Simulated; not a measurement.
The calculation used an electronic-structure code, DFT PBE, scalar-relativistic, plane waves, PAW. Settings: cutoff 420 eV, Γ-centred meshes spaced at most about 0.3 Å⁻¹, and about 0.25 Å⁻¹ or finer for metals (2π included), Gaussian smearing. No spin polarisation in the final relaxations.

Temperature and zero-point effects are left out. All come from trial cells, and lower structures may exist.

Task: These unrelaxed guesses for SnW are each relaxed within their symmetry. Order them by the energy at which they end, lowest first.
A.

```
CELL_PARAMETERS angstrom
0.00000 2.77706 2.77706
2.77706 0.00000 2.77706
2.77706 2.77706 0.00000
ATOMIC_POSITIONS crystal
Sn 0.00000 0.00000 0.00000
W 0.50000 0.50000 0.50000
```

B.

```
CELL_PARAMETERS angstrom
3.57918 0.00000 0.00000
0.00000 3.57918 0.00000
0.00000 0.00000 3.57918
ATOMIC_POSITIONS crystal
Sn 0.50000 0.50000 0.50000
W 0.00000 0.00000 0.00000
```

C.

```
CELL_PARAMETERS angstrom
4.27461 0.00000 0.00000
-2.13730 3.70192 0.00000
0.00000 0.00000 5.45779
ATOMIC_POSITIONS crystal
Sn 0.33333 0.66667 0.25000
Sn 0.66667 0.33333 0.75000
W 0.00000 0.00000 0.50000
W 0.00000 0.00000 0.00000
```

Result: B (ends in Pm-3m, caesium chloride type, 0 meV/atom), C (ends in P6_3/mmc, nickel arsenide type, 128 meV/atom), A (ends in Fm-3m, rock salt type, 0.64 eV/atom). Even the lowest end lies +0.80 eV/atom against the elements.

Spin–orbit coupling, which can matter for W, is left out. A magnetic state wasn't ruled out in cells without spin, among them Pm-3m, P6_3/mmc, Fm-3m. Cells relaxed within their symmetry can be saddle points. Some candidate types were left out of the draw beforehand, so a known form may be missing.

Time and hardware: 3 of the runs behind this (PBE cell relaxation; inputs of 2 to 4 atoms) needed 26 to 87 s of wall time each, on one thread of Arm Neoverse V2. Launch command: `dft run input.yaml --threads 1 --pin off --max-ram 2560MiB --backend cpu --events-out ev --progress --plain --runs-dir out`. The hosts were shared with other jobs. The program was a development build.
